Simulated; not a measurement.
Theory: DFT PBE, scalar-relativistic, plane waves, PAW. Settings: cutoff 420 eV, Γ-centred meshes spaced at most about 0.3 Å⁻¹, and about 0.25 Å⁻¹ or finer for metals (2π included), Gaussian smearing. No spin polarisation.

Temperature and zero-point effects are left out.

Compare these two cells of Ge₄Bi₂O, each relaxed at this level.

A.

```xyz
7
Lattice="2.5603 -3.6968 0.0000 2.5603 3.6968 0.0000 -1.5953 0.0000 8.1962" Properties=species:S:1:pos:R:3 pbc="T T T"
Ge    1.0920    2.2764    6.2166
Ge    2.4333    2.2764    1.9796
Ge    2.4333   -2.2764    1.9796
Ge    1.0920   -2.2764    6.2166
Bi    2.5603    0.0000    0.0000
Bi    1.7626    0.0000    4.0981
O     0.0000    0.0000    0.0000
```

B.

```xyz
7
Lattice="-2.2780 2.2780 7.7003 2.2780 -2.2780 7.7003 2.2780 2.2780 -7.7003" Properties=species:S:1:pos:R:3 pbc="T T T"
Ge    0.0000    2.2780    0.0000
Ge    2.2780    0.0000    0.0000
Ge    0.0000    0.0000    2.3258
Ge    0.0000    0.0000   13.0748
Bi    0.0000    0.0000    5.4574
Bi    0.0000    0.0000    9.9433
O     0.0000    0.0000    0.0000
```

Question: Which form is favoured at zero pressure, and by what margin per atom?

Answer: B is lower, by 33 meV/atom. A has space group C2/m (No. 12), 22.2 Å³/atom and no gap on its mesh; B has space group I4/mmm (No. 139), 22.8 Å³/atom and no gap. The shortest distance is 2.44 Å (Ge–O) in A and 2.28 Å (Ge–O) in B. Even the lower one lies +0.06 eV/atom against the reference forms of the elements (uncorrected), a margin that errors in the energy of the gaseous reference can exceed. In A, Ge has 1 O at 2.44 Å, 3 Ge at 2.70–2.84 Å and 3 Bi at 3.02–3.18 Å; Bi on its first site is surrounded by 2 O at 2.56 Å; O is surrounded by 4 Ge at 2.44 Å and 2 Bi at 2.56 Å; 1 more site not described. In B, Ge on a site of symmetry mmm has 2 O at 2.28 Å and 4 Bi at 3.20 Å; Bi is surrounded by 9 Ge at 3.13–3.22 Å; O has 6 Ge at 2.28–2.33 Å; 1 more site not described. Both come from invented guesses. The lowest form computed isn't among them: it has space group P3m1 (No. 156), 28.5 Å³/atom and lies 231 meV/atom below the best shown.

These runs have no spin–orbit coupling, which can matter for Bi. Cells relaxed within their symmetry can be saddle points. Some types were kept out of the candidates beforehand, so the set may lack a known form.
